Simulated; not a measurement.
All numbers below come from DFT PBE, scalar-relativistic, plane waves, PAW. All cells share a 420 eV cutoff and Γ-centred k meshes spaced about 0.3 Å⁻¹ or finer (0.25 for metals, 2π included). No spin polarisation in the final relaxations.

All energies are static (0 K, no zero-point motion). All come from trial cells, and lower structures may exist.

Task: These unrelaxed guesses for Be2Zn3Te3 are each relaxed within their symmetry. Order them by the energy at which they end, lowest first.
A.

```
Be Zn Te
1.0
     3.15745   -3.25392    0.00000
     3.15745    3.25392    0.00000
     0.00000    0.00000    7.94825
Be Zn Te
2 3 3
Direct
  0.36541 0.36541 0.50000
  0.63459 0.63459 0.50000
  0.24380 0.75620 0.50000
  0.75620 0.24380 0.50000
  0.50000 0.50000 0.00000
  0.00000 0.00000 0.63595
  0.00000 0.00000 0.36405
  0.00000 0.00000 0.00000
```

B.

```
Be Zn Te
1.0
     4.05000    0.00000    0.00000
    -2.02500    3.50740    0.00000
     0.00000    0.00000   14.10000
Be Zn Te
2 3 3
Direct
  0.33333 0.66667 0.40800
  0.00000 0.00000 0.17400
  0.66667 0.33333 0.65200
  0.33333 0.66667 0.89400
  0.00000 0.00000 0.77500
  0.33333 0.66667 0.23400
  0.00000 0.00000 0.00000
  0.66667 0.33333 0.46800
```

C.

```
Be Zn Te
1.0
     3.98000    0.00000    0.00000
     0.00000    3.98000    0.00000
     0.00000    0.00000   10.40000
Be Zn Te
2 3 3
Direct
  0.50000 0.00000 0.87500
  0.00000 0.50000 0.12500
  0.00000 0.50000 0.62500
  0.00000 0.00000 0.50000
  0.50000 0.00000 0.37500
  0.50000 0.50000 0.75000
  0.00000 0.00000 0.00000
  0.50000 0.50000 0.25000
```

Result: B (ends in P3m1, 0 meV/atom), C (ends in P-4m2, 71 meV/atom), A (ends in Cmmm, 255 meV/atom).

These runs have no spin–orbit coupling, which can matter for Te. With atoms moved at random, P-4m2 went lower on a coarse mesh, which no converged run confirmed. The P3m1 cell has imaginary phonons, to 24i cm⁻¹ on its k mesh, which in a cell without a gap can be an artefact. Without a clear test, and held by symmetry: Cmmm. Some types were kept out of the candidates beforehand, so the set may lack a known form.

Time and hardware: 6 of the runs behind this (PBE cell relaxation; inputs of 8 atoms) needed 45 s to 3.2 min of wall time each (median 1.9 min), on one thread of Intel Xeon Gold 6455B (Sapphire Rapids). Launch command: `dft run input.yaml --threads 1 --pin off --max-ram 2560MiB --backend cpu --events-out ev --progress --plain --runs-dir out`. The hosts were shared with other jobs. The program was a development build.
